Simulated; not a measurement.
# Calculated with an electronic-structure code: TiC, settings compared

input.yaml:

```yaml
crystal:
  lattice:
    - [0.0, 2.163185, 2.163185]
    - [2.163185, 0.0, 2.163185]
    - [2.163185, 2.163185, 0.0]
  atoms:
    - { symbol: Ti, position: [0.0, 0.0, 0.0] }
    - { symbol: C, position: [0.5, 0.5, 0.5] }
  symmetry: { tolerance: 0.0003 }
kpoints:
  mp_grid: { grid: [7, 7, 7], shift: [0, 0, 0] }
magnetization:
  spin_polarized: false
scf:
  occupations: { method: fermi_dirac }
hamiltonian:
  pseudopotentials: { kind: paw }
  xc: r2scan
basis:
  ecutwfc: 500
output:
  forces: true
  stress: true
  eigenvalues: true
  write_density: true
  write_potential: true
  elf: true
  volumetric_format: npy
```

Launch command:

```bash
dft run input.yaml --threads 1 --pin off --max-ram 2560MiB --backend cpu --events-out ev --progress --plain --runs-dir out
```

Origin of the cell: a known structure type with other elements, at an estimated volume, so it need not be a known compound.

The smearing width isn't typed, so it takes its default of 0.1 eV.

Output of this run (shortened):

```
SCF iter   1: F=—  HF=-2757.962586 eV  Δρ=1.90e-2  dr2=7.91e-2  dr2_τ=1.41e-1
SCF iter   2: F=—  HF=-2758.014077 eV  Δρ=6.40e-3  dr2=3.49e-3  dr2_τ=1.79e-3
SCF iter   3: F=—  HF=-2758.016097 eV  Δρ=3.21e-3  dr2=7.96e-4  dr2_τ=7.30e-5
SCF iter   4: F=—  HF=-2758.016788 eV  Δρ=7.52e-4  dr2=7.59e-5  dr2_τ=3.79e-6
SCF iter   5: F=—  HF=-2758.016823 eV  Δρ=9.98e-5  dr2=1.27e-6  dr2_τ=8.65e-8
SCF iter   6: F=-2758.016823 eV  HF=-2758.016823 eV  Δρ=1.58e-5  dr2=3.70e-8  dr2_τ=3.38e-9
SCF 1 converged in 6 iterations: F = -2758.016823 eV  dr2 = 3.70e-8
SCF converged after 6 iterations
Free energy (F): -2758.016823 eV
Harris-Foulkes:  -2758.016823 eV  (|F-HF|=7.19e-9)
Internal energy: -2758.006534 eV  (E = F + TS)
E sigma→0 (E₀):  -2758.011679 eV
Entropy (-TS):   -0.010289 eV (-5.145 meV/atom)
Fermi energy:    14.718314 eV
--- Per-component energies (eV) ---
  E_band       = -124.955478
  E_kinetic    = 363.101610
  E_local      = -770.582393  (includes V_loc(G=0)·N_el)
  E_nonlocal   = 30.841762
  E_hartree    = 312.263334
  E_xc         = -142.416266
  E_vxc        = -200.887562  (∫ρ·V_xc dr)
  E_paw        = -1156.040521  (= ΣΔE_a)
  E_vpaw       = -184.436515  (= ΣTr[D̂ρ^β])
  E_aug_tail   = 0.000100  (compensation charges beyond the density's cutoff)
  E_vtau       = 12.483822  (kinetic-family band-sum trace: ∫τ·v_τ [+ j·A + Jᵃ·Aᵃ] dr)
  E_ewald      = -1394.895929
  E_core_change = -0.278231  (= ΣΔE_core)
  E_smearing   = -0.010289  (= −TS)
  Σ components = -2758.016823   (vs F -2758.016823, Δ=0.00e0)
--- Forces (eV/Å), atoms counted from 1 ---
  atom   1  Ti    -0.000000     0.000000     0.000000
  atom   2  C      0.000000    -0.000000     0.000000
  max |Σ_I F_I| component: 0.0 eV/Å
--- Stress (GPa, compression-positive) ---
        0.334592      -0.000000       0.000000
       -0.000000       0.334592      -0.000000
        0.000000      -0.000000       0.334592
  P = ⅓ Tr σ = 0.3346 GPa (3.346 kbar)
```

The same input was run again with these changes:

1. `basis.ecutwfc` 500 → "200 eV"
2. `scf.occupations.method` fermi_dirac → methfessel_paxton; `scf.occupations.width` default → 0.005; `magnetization` { spin_polarized: false } → { spin_polarized: true } (starts: ferro); typed moments: Ti1 1, C2 2
3. `scf.occupations.width` default → 0.15
4. `scf.n_extra_bands` default → 0; `scf.occupations` { method: fermi_dirac } → { method: fermi_dirac, width: 0.3 }; `scf.max_iter` default → 80

```csv
run,end,SCF iterations,P (GPa),max force component (eV/Å),moment (μB),ΔE(σ→0) (meV/atom)
base,converged,6,0.33,0.000,–,0
1,converged,8,-8.09,0.000,–,3074.46
2,converged,14,0.45,0.000,0.02,0.91
3,converged,6,0.34,0.000,–,-0.18
4,input refused,0,–,–,–,–
```

Energies are compared only where functional, datasets, charge and starting cell are the same.

Not properties of the system: run 1 (too coarse or loose: `basis.ecutwfc` = "200 eV").

Caveats of the base run: no moments, though an odd count or open d shells may carry them; the k mesh is coarse if the cell is a metal.

Run 1: the cutoff lies below the datasets' advice.
Run 2: a starting moment was lost.

The base run took 1.8 s of wall time on 1 CPU thread(s) of a shared host, from the program's own first density.
